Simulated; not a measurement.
This run works on a generated trial structure, not on a known crystal.

Input and command of a plane-wave DFT calculation:

```yaml
crystal:
  lattice:
    - [2.4520055, -4.37438649, 0.0]
    - [2.4520055, 4.37438649, 0.0]
    - [0.0, 0.0, 8.45040569]
  atoms:
    - { symbol: Zr, position: [0.5, 0.5, 0.0] }
    - { symbol: Ti, position: [0.0, 0.0, 0.5] }
    - { symbol: Ti, position: [0.5, 0.0, 0.75] }
    - { symbol: Ti, position: [0.0, 0.5, 0.25] }
    - { symbol: Si, position: [0.0, 0.0, 0.83743441] }
    - { symbol: Si, position: [0.5, 0.5, 0.33743441] }
    - { symbol: Si, position: [0.0, 0.0, 0.16256559] }
    - { symbol: Si, position: [0.5, 0.5, 0.66256559] }
    - { symbol: Si, position: [0.5, 0.0, 0.08743441] }
    - { symbol: Si, position: [0.0, 0.5, 0.58743441] }
    - { symbol: Si, position: [0.5, 0.0, 0.41256559] }
    - { symbol: Si, position: [0.0, 0.5, 0.91256559] }
basis:
  ecutwfc: 420
kpoints:
  mp_grid: { grid: [10, 10, 6] }
hamiltonian:
  xc: pbe
scf:
  occupations: { method: gaussian, width: 0.1 }
output:
  forces: true
  stress: true
  eigenvalues: true
relax:
  adjacent_minimum: "off"
  f_tol: 0.01
  max_steps: 80
  cell: { stress_tol: 0.05 }
```

```bash
dft run input.yaml --threads 4 --pin off --max-ram 8192MiB --backend cpu --events-out ev --progress --plain --runs-dir out
```

Processor: Intel(R) Xeon(R) Processor @ 2.50GHz (Skylake/Cascade Lake), 4 threads, on a host shared with other jobs.

**Question.** Estimate time, memory and problem size.

**Answer.** About 9.2 min, peak memory 1.2 GiB. It solves 52 bands at 124 k points (after reduction by symmetry) with about 3495 plane waves (on the last cell), in 38 SCF iterations over 6 ionic steps.
